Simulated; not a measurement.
# GdBr3 (ReO3 type): equation of state and elastic constants

One table from this session's results is given with a row withheld; the runs are named, their logs left out.

Method: DFT PBE+U (U_eff = 6 eV on Gd 4f), scalar-relativistic, plane waves, PAW.

## The starting structure

Symmetry: Pm-3m, No. 221, cubic system. Conventional cell: a = 5.662 Å, b = 5.662 Å, c = 5.662 Å, α = 90.00°, β = 90.00°, γ = 90.00°. Gd (site symmetry m-3m) is surrounded by 6 Br at 2.83 Å. Br (site symmetry 4/mmm) is surrounded by 2 Gd at 2.83 Å.

As a file:

```cif
data_structure
_symmetry_space_group_name_H-M 'Pm-3m'
_symmetry_Int_Tables_number 221
_cell_length_a 5.6616
_cell_length_b 5.6616
_cell_length_c 5.6616
_cell_angle_alpha 90.000
_cell_angle_beta 90.000
_cell_angle_gamma 90.000
_cell_volume 181.47
loop_
_atom_site_label
_atom_site_type_symbol
_atom_site_symmetry_multiplicity
_atom_site_Wyckoff_symbol
_atom_site_fract_x
_atom_site_fract_y
_atom_site_fract_z
_atom_site_occupancy
Gd1 Gd 1 a 0.00000 0.00000 0.00000 1
Br1 Br 3 d 0.50000 0.00000 0.00000 1
```

An earlier run at PBE+U (U_eff = 6 eV on Gd 4f) left this cell at 45.369 Å³/atom and 0.01 GPa (4×4×4 mesh).

Volume factors to run: 0.980, 1.020, 0.960, 1.040, 1.070, 1.100, 0.945.

Set-up of the first run:

The input, input.yaml:

```yaml
crystal:
  lattice:
    - [5.6235927104, 0.0, 0.0]
    - [0.0, 5.6235927104, 0.0]
    - [0.0, 0.0, 5.6235927104]
  atoms:
    - { symbol: Gd, position: [0.0, 0.0, 0.0], spin: 7.68 }
    - { symbol: Br, position: [0.5, 0.0, 0.0] }
    - { symbol: Br, position: [0.0, 0.0, 0.5] }
    - { symbol: Br, position: [0.0, 0.5, 0.0] }
basis:
  ecutwfc: 420
  ecutrho_ratio: 4
kpoints:
  mp_grid: { grid: [4, 4, 4] }
hamiltonian:
  xc: pbe
  hubbard:
    sites:
      - { species: Gd, l: f, u_eff: 6.0, starting_ns: start.occupation_matrices }
    ns_hold: { iters: 6 }
scf:
  occupations: { method: gaussian, width: 0.05 }
  lower_state_search: "off"
output:
  forces: true
  stress: true
  eigenvalues: true
  populations: true
  hubbard: { sites: [{ species: Gd, l: f }] }
magnetization:
  spin_polarized: true
```

start.occupation_matrices holds the open shells' occupation matrices from the neighbouring geometry.

Launch:

```bash
$ dft run input.yaml --threads 2 --pin off --max-ram 2662MiB --backend cpu --events-out ev --progress --plain --runs-dir out
```

Among the steps run: Scaling the volume by 0.980; At 1.020 of the relaxed volume; Volume × 0.960; Scaling the volume by 1.040; Volume × 1.070; At 1.100 of the relaxed volume; Volume × 0.945.

One table of the session follows, with a row left open; its other results are not shown here.

It belongs to the step «Energy and pressure against volume». 

```
volume (Å³/atom)  energy (meV/atom)  pressure (GPa)  gap (eV)  moment of atom 1 (μB)
          42.873              13.63            1.83      2.94                   6.97
          43.554               7.04            1.28      2.93                   6.98
          44.461               1.73            0.61      2.93                   6.98
          45.369               0.00            0.01      2.92                   6.99
          46.276               1.49           -0.53      2.90                   6.99
          47.183               5.85           -1.01      2.89                   6.99
          48.544                  ?               ?         ?                      ?
          49.905              33.41           -2.17      2.83                   7.00
```

**Question.** Estimate the row for volume (Å³/atom) = 48.544.

Worked estimate for «energy (meV/atom)». A straight line through the neighbours (47.183, 5.85) and (49.905, 33.41) gives 5.85 + (33.41 − 5.85) × (48.544 − 47.183) / (49.905 − 47.183) = 19.63; a parabola fitted to 3 rows on both sides gives 16.92.

As computed: energy (meV/atom): 17.17; pressure (GPa): -1.64; gap (eV): 2.86; moment of atom 1 (μB): 7.00. In «energy (meV/atom)» the line misses by +2.46 and the parabola by -0.25.

Caveats from the session: Warnings in the runs' records: xc potential rough in thin density, stability check not made.

Time and hardware: 9 of the runs behind this (inputs of 4 atoms) took 6.6 to 35 s of wall time each (median 7.6 s), on 2 threads of Arm Neoverse V2. Of these: PBE+U single point (7 runs), 6.6 to 9.3 s each; PBE+U elastic-constant run, 29 s. The times give a sense of scale, and aren't a controlled comparison. The hosts were shared, so the times are rough. The program was a development build.
